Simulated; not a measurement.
**From formation energies to a reaction energy: Zr3Ti2C5**

Level of theory: DFT PBE, scalar-relativistic, plane waves, PAW. All cells share a 420 eV cutoff and Γ-centred k meshes spaced at most about 0.3 Å⁻¹ (about 0.25 or finer for metals, 2π included). No spin polarisation.

The zero of energy is the elements' standard structures at the same level; no fitted shifts are applied.

These are static total energies at zero pressure. The reference form of C is held partly by dispersion forces, which this level lacks.

A trial structure of Zr3Ti2C5 (reached from: Zr and Ti ordered on rock salt sites; relaxed: space group I4/mmm (No. 139), a = 3.247 Å, c = 22.773 Å) has a formation energy of -0.780 eV/atom. At its composition the lowest mixture among the elements and 10 reference phases computed alike (others may be missing) consists of these:

```
      phase         source  ΔE_f (eV/atom)
TiC (Fm-3m)  textbook type          -0.831
ZrC (Fm-3m)  textbook type          -0.858
```

Question: Write the balanced decomposition and find its energy per atom, per formula unit and per mole of formula units.

Answer: Balancing Zr, Ti and C gives Zr3Ti2C5 → 2 TiC + 3 ZrC. The left side holds 10 atoms, and the products take 4/10 (TiC) and 6/10 (ZrC) of them. The mixture therefore lies at 4/10 × (-0.831) + 6/10 × (-0.858) = -0.847 eV/atom. The reaction energy is -0.847 − (-0.780) = -0.067 eV/atom. Times 10 atoms that is -0.670 eV per Zr3Ti2C5, and times 96.485 it is -65 kJ per mole of Zr3Ti2C5. Decomposition is downhill, so the trial structure is unstable against this mixture.
